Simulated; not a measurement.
Elements on the sites of an ideal hcp lattice, at a guessed lattice constant:

```
CELL_PARAMETERS angstrom
4.60528 2.65886 0.00000
0.00000 5.31772 4.91230
4.60528 -2.65886 4.91230
ATOMIC_POSITIONS crystal
Si 0.04167 0.29167 0.95833
Si 0.04167 0.62500 0.62500
Si 0.54167 0.79167 0.45833
Si 0.54167 0.12500 0.12500
Si 0.95833 0.37500 0.37500
Si 0.45833 0.87500 0.87500
Sc 0.04167 0.95833 0.29167
Sc 0.54167 0.45833 0.79167
Sc 0.95833 0.70833 0.04167
Sc 0.95833 0.04167 0.70833
Sc 0.45833 0.54167 0.20833
Sc 0.45833 0.20833 0.54167
```

Cell and atoms were relaxed without symmetry on coarser meshes and computed once more. These are results of DFT r2SCAN, scalar-relativistic, plane waves, PAW, not measurements.

Cutoff 500 eV; k points 6×7×5 on the computed 12-atom cell (Γ-centred); Gaussian smearing, width 0.10 eV; no spin polarisation.

The relaxation ran on 3×2×2 (shifted) k points with a smearing of 0.1 eV, from sites shaken by 0.02 Å.

Task: What does the relaxation give?

Result: A volume of 19.31 Å³/atom and no gap on the mesh. The atoms leave their sites by 0.68 Å (root mean square) and 1.00 Å at most, and the cell stretches by up to 39.8 % at fixed volume, so the lattice hasn't survived.

```
Si Sc
1.0
     4.20415    3.69263    0.03761
     0.06637    7.33977    3.76288
     4.22010   -3.65077    3.80441
Si Sc
6 6
Direct
  0.96786 0.29550 0.95555
  0.08810 0.59027 0.65862
  0.46788 0.79553 0.45556
  0.58807 0.09036 0.15854
  0.00842 0.42441 0.32458
  0.50841 0.92437 0.82474
  0.11004 0.02577 0.22479
  0.61013 0.52574 0.72476
  0.87255 0.67533 0.07028
  0.94832 0.98692 0.76703
  0.44856 0.48685 0.26719
  0.37258 0.17519 0.57016
```

The final mesh leaves forces up to 0.08 eV/Å and stresses up to 0.6 GPa: the relaxation ran on a coarser mesh, so the cell's shape, its bonds and its energy belong partly to that mesh.

Cost: 2 runs of about 24 core-minutes in all (earlier runs that led there not counted), on Arm Neoverse V1 (shared hosts).